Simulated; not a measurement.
Method: DFT PBE, scalar-relativistic, plane waves, PAW. Settings: cutoff 420 eV, Γ-centred meshes spaced at most about 0.3 Å⁻¹, and about 0.25 Å⁻¹ or finer for metals (2π included), Gaussian smearing. No spin polarisation.

All energies are static (0 K, no zero-point motion).

Question: Order these relaxed structures of ZrAl2N3 by energy, lowest first, with the energy over the lowest of them.
A.

```
Zr Al N
1.0
     3.25008    0.00000    0.00000
    -1.62504    2.81465    0.00000
     0.00000    0.00000    8.07721
Zr Al N
1 2 3
Direct
  0.33333 0.66667 0.67249
  0.00000 0.00000 0.00989
  0.66667 0.33333 0.31838
  0.33333 0.66667 0.94363
  0.66667 0.33333 0.55689
  0.00000 0.00000 0.24871
```

B.

```
Zr Al N
1.0
     2.99339    0.00000    0.00000
    -1.49670    2.59235    0.00000
     0.00000    0.00000    7.54298
Zr Al N
1 2 3
Direct
  0.00000 0.00000 0.50000
  0.66667 0.33333 0.84422
  0.33333 0.66667 0.15578
  0.00000 0.00000 0.00000
  0.66667 0.33333 0.30397
  0.33333 0.66667 0.69603
```

C.

```
Zr Al N
1.0
     2.97425    0.00000    0.00000
    -1.48712    2.57578    0.00000
     0.00000    0.00000   15.81878
Zr Al N
2 4 6
Direct
  0.33333 0.66667 0.75000
  0.66667 0.33333 0.25000
  0.33333 0.66667 0.08038
  0.33333 0.66667 0.41962
  0.66667 0.33333 0.91962
  0.66667 0.33333 0.58038
  0.00000 0.00000 0.65721
  0.00000 0.00000 0.00000
  0.00000 0.00000 0.34280
  0.00000 0.00000 0.84279
  0.00000 0.00000 0.15721
  0.00000 0.00000 0.50000
```

Answer: B (0 meV/atom), A (39 meV/atom), C (341 meV/atom). Forms: B P-3m1; A P3m1; C P6_3/mmc. Counting N atoms around Al and Zr (those within 1.25 times the shortest such distance or 1.15 times the sum of covalent radii): B has Zr 6, Al 6; A has Zr 4, Al 4; C has Zr 6, Al 6. All come from invented guesses.

A magnetic state wasn't ruled out in cells without spin, among them P-3m1, P3m1. Cells relaxed within their symmetry can be saddle points. Some candidate types were left out of the draw beforehand, so a known form may be missing.
